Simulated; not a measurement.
Input and command of a calculation (plane waves; scalar-relativistic PAW potentials unless the input names others):

```yaml
crystal:
  lattice:
    - [17.7, 0.0, 0.0]
    - [0.0, 9.5, 0.0]
    - [0.0, 0.0, 6.4113193353]
  atoms:
    - { symbol: Zn, position: [0.5496285654, 0.6179255965, 0.3328188713] }
    - { symbol: Zn, position: [0.6217065241, 0.4536050691, 0.8158878726] }
    - { symbol: Zn, position: [0.3782934759, 0.4536050691, 0.3158878726] }
    - { symbol: Zn, position: [0.4503714346, 0.6179255965, 0.8328188713] }
    - { symbol: Se, position: [0.6622816435, 0.5405655501, 0.1570369005] }
    - { symbol: Se, position: [0.4308137384, 0.671090593, 0.1886517001] }
    - { symbol: Se, position: [0.5691862616, 0.671090593, 0.6886517001] }
    - { symbol: Se, position: [0.3377183565, 0.5405655501, 0.6570369005] }
    - { symbol: H, position: [0.6345515874, 0.3081010352, 0.718090794] }
    - { symbol: H, position: [0.3654484126, 0.3081010352, 0.218090794] }
    - { symbol: H, position: [0.667280121, 0.409431008, 0.2818046766] }
    - { symbol: H, position: [0.332719879, 0.409431008, 0.7818046766] }
basis:
  ecutwfc: 420
kpoints:
  mp_grid: { grid: [1, 1, 5] }
hamiltonian:
  xc: lda
  dispersion: d4
scf:
  occupations: { method: gaussian, width: 0.05 }
  mixing: { algorithm: anderson, beta: 0.2, ndim: 4 }
output:
  forces: true
  eigenvalues: true
  stress: true
```

```bash
dft run input.yaml --threads 4 --pin off --max-ram 11264MiB --backend cpu --events-out ev --progress --plain --runs-dir out
```

Abridged log:
```
Warning: the engine holds no damping parameters fitted to this dispersion correction and functional, so the run takes those fitted to pbe (hamiltonian.dispersion, under Limitations)
Basis set: ecut = 420 eV, 21093 PW (Γ)
Bands: 70, of which v1, the nominal top of the filled ones, is band 58 counted from 1 (57 counted from 0)
Symmetry: 2 space group operations
k-points: 3 of 5 (time reversal used)
SCF iter   1: F=—  HF=-34581.820562 eV  |F-HF|=—  |Δ(HF+E_count)|=         —  Δρ=3.53e-3  dr2=1.00e-1  ethr=1.77e-3  ⟨swp⟩=8.0  Hψ=960  notcnv=0  defer=1
SCF iter   2: F=—  HF=-34581.807099 eV  |F-HF|=—  |Δ(HF+E_count)|=   1.35e-2  Δρ=2.51e-3  dr2=5.30e-2  ethr=8.64e-5  ⟨swp⟩=1.0  Hψ=243  notcnv=0  defer=3  κ⁻¹=1.0e0(r=1)
SCF iter   3: F=—  HF=-34581.795366 eV  |F-HF|=—  |Δ(HF+E_count)|=   1.17e-2  Δρ=8.40e-4  dr2=5.27e-3  ethr=4.56e-5  ⟨swp⟩=2.3  Hψ=280  notcnv=0  κ⁻¹=1.5e-2(r=2)
automatic band count: iteration 3 solves 67 bands in place of 70: the levels show a gap, and the empty bands left out lie too high to hold charge; the band table lists the bands solved (type scf.n_extra_bands for more)
SCF iter   4: F=—  HF=-34581.795512 eV  |F-HF|=—  |Δ(HF+E_count)|=   1.45e-4  Δρ=4.34e-4  dr2=1.82e-3  ethr=4.54e-6  ⟨swp⟩=2.0  Hψ=236  notcnv=0  κ⁻¹=1.3e-3(r=3)
SCF iter   5: F=—  HF=-34581.795915 eV  |F-HF|=—  |Δ(HF+E_count)|=   4.03e-4  Δρ=1.82e-4  dr2=2.64e-4  ethr=1.57e-6  ⟨swp⟩=2.3  Hψ=308  notcnv=0  κ⁻¹=8.5e-5(r=3)
SCF iter   6: F=—  HF=-34581.796025 eV  |F-HF|=—  |Δ(HF+E_count)|=   1.10e-4  Δρ=6.19e-5  dr2=3.15e-5  ethr=2.27e-7  ⟨swp⟩=2.0  Hψ=296  notcnv=0  κ⁻¹=2.0e-2(r=3)
SCF iter   7: F=—  HF=-34581.796054 eV  |F-HF|=—  |Δ(HF+E_count)|=   2.93e-5  Δρ=3.87e-5  dr2=1.35e-5  ethr=2.72e-8  ⟨swp⟩=2.0  Hψ=259  notcnv=0  defer=7  κ⁻¹=2.6e-3(r=3)
SCF iter   8: F=—  HF=-34581.796067 eV  |F-HF|=—  |Δ(HF+E_count)|=   1.29e-5  Δρ=1.55e-5  dr2=2.78e-6  ethr=1.17e-8  ⟨swp⟩=2.0  Hψ=308  notcnv=0  defer=7  κ⁻¹=2.6e-3(r=3)
SCF iter   9: F=—  HF=-34581.796069 eV  |F-HF|=—  |Δ(HF+E_count)|=   2.03e-6  Δρ=1.07e-5  dr2=1.33e-6  ethr=2.40e-9  ⟨swp⟩=1.3  Hψ=195  notcnv=0  defer=7  κ⁻¹=3.0e-3(r=3)
SCF iter  10: F=—  HF=-34581.796071 eV  |F-HF|=—  |Δ(HF+E_count)|=   1.62e-6  Δρ=4.75e-6  dr2=2.62e-7  ethr=1.15e-9  ⟨swp⟩=2.0  Hψ=258  notcnv=0  defer=7  κ⁻¹=2.0e-3(r=3)
SCF iter  11: F=-34581.796071 eV  HF=-34581.796071 eV  |F-HF|=8.86e-8  |Δ(HF+E_count)|=   2.83e-7  Δρ=2.34e-6  dr2=6.83e-8  ethr=8.62e-11  ⟨swp⟩=12.3  Hψ=754  notcnv=0
SCF 1 converged in 11 iterations: F = -34581.796071 eV  dr2 = 6.83e-8
SCF converged after 11 iterations
Stability not checked: this state was not tested for a lower state beside it, because the mixer in use, unlike msr1, does not test its closes by its own steps (another_mixer; see scf.mixing.algorithm and scf.lower_state_search)
Free energy (F): -34581.796071 eV
Harris-Foulkes:  -34581.796071 eV  (|F-HF|=8.86e-8)
Internal energy: -34581.796071 eV  (E = F + TS)
E sigma→0 (E₀):  -34581.796071 eV
Fermi energy:    -2.329652 eV
  E_disp       = -1.066539  (pairwise vdW)
--- Forces (eV/Å), atoms counted from 1 ---
  atom   1  Zn    -0.02031666    -0.00927818     0.01968301
  atom   2  Zn    -0.05172563     0.11982741     0.02092632
  atom   3  Zn     0.05172563     0.11982741     0.02092632
  atom   4  Zn     0.02031666    -0.00927818     0.01968301
  atom   5  Se    -0.30821975     0.00560847    -0.04550712
  atom   6  Se     0.18035075    -0.29433804    -0.03889600
  atom   7  Se    -0.18035075    -0.29433804    -0.03889600
  atom   8  Se     0.30821975     0.00560847    -0.04550712
  atom   9  H     -0.02363855     0.14960928     0.04576568
  atom  10  H      0.02363855     0.14960928     0.04576568
  atom  11  H     -0.02325279     0.02858768    -0.00195653
  atom  12  H      0.02325279     0.02858768    -0.00195653
--- Stress (GPa, compression-positive) ---
       -0.406071       0.000000       0.000000
        0.000000      -0.292605      -0.045781
        0.000000      -0.045781      -0.626508
  P = ⅓ Tr σ = -0.4417 GPa (-4.417 kbar)
```

Apart from outputs, empty bands and the relaxation, which only the reference makes, the input differs from a reference run on usual settings in hamiltonian.dispersion: not typed → "d4"; hamiltonian.xc: "pbesol" → "lda"; scf.mixing.algorithm: not typed → "anderson"; scf.mixing.beta: not typed → 0.2; scf.mixing.ndim: not typed → 4. The reference, at the same geometry, ended its own course with pressure -0.02 GPa (averaged over a cell that holds vacuum), largest force 0.011 eV/Å, gap on the mesh 3.43 eV. This run converged in 11 SCF iterations with a total energy on another zero, pressure -0.44 GPa (averaged over a cell that holds vacuum), largest force 0.347 eV/Å, gap on the mesh 3.32 eV.

Time: 2.4 s on 4 threads of AMD EPYC 9R45 96-Core Processor (Zen 5), on a shared host, peak memory 1.4 GiB.